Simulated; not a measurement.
Molecular dynamics on a 2×2×1 supercell (16 atoms) of ZnCdSe2 (ordering on zincblende), relaxed with r2SCAN. Forces come from PBEsol: a Langevin thermostat at fixed volume, 450 K, steps of 2 fs. Spin polarisation is off, nuclei are classical, and the run is far too short for thermal averages. The structure comes from a prototype and may be hypothetical.

```yaml
crystal:
  lattice:
    - [8.3012041495, 0.0, 0.0]
    - [0.0, 8.3012041495, 0.0]
    - [0.0, 0.0, 5.9547743167]
  atoms:
    - { symbol: Zn, position: [0.0, 0.0, 0.0] }
    - { symbol: Se, position: [0.0, 0.25, 0.2262045898] }
    - { symbol: Cd, position: [0.25, 0.25, 0.5] }
    - { symbol: Se, position: [0.25, 0.0, 0.7737954102] }
    - { symbol: Zn, position: [0.0, 0.5, 0.0] }
    - { symbol: Se, position: [0.0, 0.75, 0.2262045898] }
    - { symbol: Cd, position: [0.25, 0.75, 0.5] }
    - { symbol: Se, position: [0.25, 0.5, 0.7737954102] }
    - { symbol: Zn, position: [0.5, 0.0, 0.0] }
    - { symbol: Se, position: [0.5, 0.25, 0.2262045898] }
    - { symbol: Cd, position: [0.75, 0.25, 0.5] }
    - { symbol: Se, position: [0.75, 0.0, 0.7737954102] }
    - { symbol: Zn, position: [0.5, 0.5, 0.0] }
    - { symbol: Se, position: [0.5, 0.75, 0.2262045898] }
    - { symbol: Cd, position: [0.75, 0.75, 0.5] }
    - { symbol: Se, position: [0.75, 0.5, 0.7737954102] }
kpoints:
  mp_grid: { grid: [2, 2, 2] }
hamiltonian:
  xc: pbesol
scf:
  occupations: { method: fermi_dirac, width: 0.039 }
md:
  ensemble: nvt_langevin
  temperature: 450
  timestep: 2.0
  n_steps: 40
  initial_velocities: maxwell_boltzmann
  seed: 4123
```

Run as `dft run input.yaml --threads 4 --pin off --max-ram 3686MiB --backend cpu --events-out ev --progress --plain --runs-dir out`. It ended after 7.6 min on 4 threads of Arm Neoverse N1, on a shared host; peak host memory 1.9 GiB.

```tsv
step	t (fs)	T (K)	free energy F from step 0 (meV/atom)	kinetic energy (meV/atom)	largest force (eV/Å)
0	0	422	0.0	54.5	0.03
1	2	394	0.1	50.9	0.10
2	4	434	0.6	56.1	0.19
3	6	490	1.3	63.3	0.29
4	8	505	2.4	65.2	0.40
5	10	486	3.8	62.8	0.50
6	12	441	5.4	57.1	0.59
7	14	445	7.2	57.6	0.69
8	16	416	9.3	53.7	0.79
9	18	398	11.5	51.4	0.89
10	20	379	13.8	49.0	0.97
11	22	368	16.2	47.5	1.05
12	24	356	18.8	46.0	1.14
13	26	300	21.3	38.8	1.23
14	28	319	23.8	41.2	1.31
15	30	308	26.2	39.8	1.37
16	32	289	28.6	37.4	1.43
17	34	244	30.7	31.6	1.48
18	36	220	32.5	28.5	1.51
19	38	217	34.0	28.0	1.54
20	40	212	35.5	27.4	1.56
21	42	187	36.8	24.2	1.57
22	44	186	37.9	24.1	1.59
23	46	195	38.9	25.2	1.60
24	48	186	39.8	24.0	1.61
25	50	201	40.6	26.0	1.63
26	52	221	41.2	28.6	1.64
27	54	233	41.6	30.1	1.64
28	56	223	42.1	28.9	1.64
29	58	268	42.4	34.7	1.62
30	60	284	42.6	36.8	1.59
31	62	324	42.9	41.9	1.55
32	64	306	43.4	39.6	1.51
33	66	306	43.8	39.5	1.47
34	68	292	44.2	37.7	1.43
35	70	288	44.6	37.3	1.39
36	72	283	44.9	36.6	1.37
37	74	250	45.1	32.3	1.36
38	76	245	45.2	31.7	1.34
```

The temperature starts at 422 K, is lowest at step 24 (186 K, 48 fs) and ends at 245 K. The thermostat hasn't had time to restore it. The atoms start on their lattice sites with kinetic energy alone, so much of it first passes into potential energy. By the last step the atoms have moved 0.15 Å in the root mean square, the drift of the whole cell taken out, 0.26 Å at most. The job's limit cut the run after 38 of 40 steps.

Positions (Å) and forces (eV/Å) at step 38:
```
Zn  -0.206   0.055  -0.158     0.835  -0.356   0.304
Se   0.053   1.995   1.387     0.484  -0.012  -0.796
Cd   2.086   2.174   2.984     0.380  -0.575  -0.083
Se   2.018   0.086   4.575    -0.029  -0.669  -0.075
Zn   0.068   3.975   0.015    -0.461   0.751   0.110
Se   0.102   6.273   1.367    -0.667  -0.214  -0.569
Cd   2.136   6.032   2.934    -0.231   1.272  -0.001
Se   2.036   4.166   4.557     0.415  -0.239   0.939
Zn   4.060  -0.100   0.035    -0.245   0.408  -0.147
Se   4.117   2.099   1.300     0.140  -0.177   0.030
Cd   6.323   1.943   2.774    -0.931   0.934   0.228
Se   6.102   0.131   4.492    -0.293  -0.832   0.687
Zn   4.152   4.174  -0.029     0.341  -0.147  -0.240
Se   4.190   6.179   1.405     0.426   0.072  -0.316
Cd   6.320   6.240   3.055     0.243  -0.192  -0.231
Se   6.333   4.076   4.541    -0.407  -0.022   0.160
```
